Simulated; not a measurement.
All numbers below come from DFT PBE, scalar-relativistic, plane waves, PAW. Settings: cutoff 420 eV, Γ-centred meshes spaced at most about 0.3 Å⁻¹, and about 0.25 Å⁻¹ or finer for metals (2π included), Gaussian smearing. No spin polarisation.

All energies are static (0 K, no zero-point motion).

Two forms of Cd₂Te were relaxed alike.

A.

Space group P-3m1 (No. 164). a = 4.301 Å, b = 4.301 Å, c = 5.339 Å, α = 90.00°, β = 90.00°, γ = 120.00°
```tsv
atom	site	symmetry	x	y	z
Cd	2d	3m.	0.3333	0.6667	0.3262
Te	1a	-3m.	0.0000	0.0000	0.0000
```

B.

Space group R-3m:H (No. 166). a = 4.433 Å, b = 4.433 Å, c = 15.564 Å, α = 90.00°, β = 90.00°, γ = 120.00°
```
atom  site  symmetry       x       y       z
  Cd    6c        3m  0.0000  0.0000  0.2216
  Te    3a       -3m  0.0000  0.0000  0.0000
```

Question: Which would you expect to be lower, and how large is the difference?

Answer: A is lower, by 52 meV/atom. A has the anti-cadmium iodide type, space group P-3m1 (No. 164), 28.5 Å³/atom and no gap on its mesh; B has space group R-3m (No. 166), 29.4 Å³/atom and no gap. Counting Te atoms around Cd (those within 1.25 times the shortest such distance or 1.15 times the sum of covalent radii; a plus sign parts nearer from farther groups), A has Cd 3 and B has Cd 3+1. The denser one is the lower, and pressure would at first widen the difference. In A, around Cd lie 3 Te at 3.03 Å and 3 Cd at 3.10 Å; Te is surrounded by 6 Cd at 3.03 Å. In B, Cd has 3 Cd at 3.08 Å, 3 Te at 3.09 Å and 1 Te at 3.45 Å; Te has 6 Cd at 3.09 Å and 2 Cd at 3.45 Å. Both come from invented guesses.

These runs have no spin–orbit coupling, which can matter for Te. Cells relaxed within their symmetry can be saddle points.
